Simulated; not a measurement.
The elements of this relaxed trial crystal are hidden behind letters.

```
lattice vectors (Å)
   5.5811    0.0000    0.0000
   0.0000    5.5811    0.0000
   0.0000    0.0000    5.5811
fractional positions
X 0.5000 0.0000 0.0000
X 0.0000 0.0000 0.5000
X 0.0000 0.5000 0.0000
Z 0.5000 0.5000 0.5000
Q 0.7383 0.2617 0.7383
Q 0.7383 0.7383 0.2617
Q 0.2617 0.2617 0.2617
Q 0.2617 0.7383 0.7383
```

Theory: DFT PBE, scalar-relativistic, plane waves, PAW. The final run on the 8-atom cell used 420 eV, a Γ-centred 8×8×8 mesh, 0.10 eV smearing and collinear spin.

| Item | Value |
| --- | --- |
| Space group | P-43m (No. 215) |
| Conventional cell | a = 5.581 Å |
| Volume per atom | 21.73 Å³ |
| Density | 2.48 g/cm³ |
| Energy over the elements | −1.03 eV/atom |
| Gap on the 8×8×8 mesh of the 8-atom cell | 0 eV (a metal) |
| Net moment per atom | 0.25 μB |

Energies are uncorrected and count from the elements' standard states at the same level.

Problem. X is an s-block element of period 3, Z is a d-block element of period 4 and Q is a p-block element of period 3. Which elements are they?

Solution. X = Mg, Z = Ni, Q = S, so the formula is Mg3NiS4. Density times volume gives a mean mass of 2.48 × 21.73/1.6605 = 32.5 u per atom, and this set has 32.5 u. Mg is surrounded by 4 S at 2.46 Å; Ni is surrounded by 4 S at 2.30 Å; S is surrounded by 1 Ni at 2.30 Å and 3 Mg at 2.46 Å. Other sets within the hints have nearly the same mass, so mass alone doesn't settle it; this one was computed.

No Hubbard U is applied to the 3d shell of Ni. Another magnetic order may lie lower. A structure relaxed within its symmetry needn't be a true minimum. Another cell of Mg3NiS4 relaxed alike but without spin, in P4/mmm, lies 38 meV/atom lower, so this cell isn't the stable form at this level.

Wall time of the runs with 8 atoms in the input, where recorded: PBE single point, 6.7 s; PBE cell relaxation (3 runs), 29 to 58 s each. They ran on one thread of AMD EPYC 9R45 (Zen 5). Launch command: `dft run input.yaml --threads 1 --pin off --max-ram 2560MiB --backend cpu --events-out ev --progress --plain --runs-dir out`. This isn't a like-for-like benchmark. The hosts were shared, so the times are rough. The program was a development build.
